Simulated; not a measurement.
The elements of this relaxed trial crystal are hidden behind letters.

```
lattice vectors (Å)
   2.7403   -4.3480    0.0000
   2.7403    4.3480    0.0000
   0.0000    0.0000    5.3111
fractional positions
X 0.5000 0.0000 0.0000
X 0.0000 0.5000 0.0000
Z 0.5000 0.5000 0.5000
Q 0.6573 0.3427 0.2483
Q 0.3427 0.6573 0.2483
Q 0.3427 0.6573 0.7517
Q 0.6573 0.3427 0.7517
Q 0.0000 0.0000 0.5000
```

All numbers below come from DFT PBE, scalar-relativistic, plane waves, PAW. Cutoff 420 eV, Γ-centred 8×8×6 mesh (8-atom cell), Gaussian smearing of 0.10 eV, no spin polarisation.

* Space group: Cmmm (No. 65)
* Conventional cell: a = 5.481 Å, b = 8.696 Å, c = 5.311 Å
* Volume per atom: 15.82 Å³
* Density: 6.36 g/cm³
* Formation energy: −2.08 eV/atom
* Gap on the 8×8×6 mesh of the 8-atom cell: 0 eV (a metal)

Energies are uncorrected and count from the elements' standard states at the same level.

Question: X is a d-block element of period 6, Z is a d-block element of period 4 and Q is a p-block element of period 2. Which elements are they?

Answer: X = Hf, Z = Ti, Q = O, so the formula is Hf2TiO5. Density times volume gives a mean mass of 6.36 × 15.82/1.6605 = 60.6 u per atom, and this set has 60.6 u. Hf has 4 O at 2.07 Å and 2 Hf at 2.74 Å; Ti has 4 O at 1.91 Å and 2 O at 2.74 Å; O on a site of symmetry m has 1 Ti at 1.91 Å and 2 Hf at 2.07 Å; 1 more site not described. Other sets within the hints have nearly the same mass, so mass alone doesn't settle it; this one was computed.

Spin–orbit coupling, which can matter for Hf, is left out. In such compounds of Ti a zero gap at this level may well be an artefact, since no Hubbard U is applied. A structure relaxed within its symmetry needn't be a true minimum. Another cell of the same search, in Pm, lies 0.46 eV/atom lower, so this cell isn't the stable form at this level.

Cost: 4 of the runs behind this (inputs of 8 atoms; 1 unconverged or failed) lasted 1.8 to 9.4 min of wall time each, on one thread of Intel Xeon Platinum 8259CL (Skylake/Cascade Lake). Launch command: `dft run input.yaml --threads 1 --pin off --max-ram 2560MiB --backend cpu --events-out ev --progress --plain --runs-dir out`. The hosts were shared with other jobs. The program was a development build.
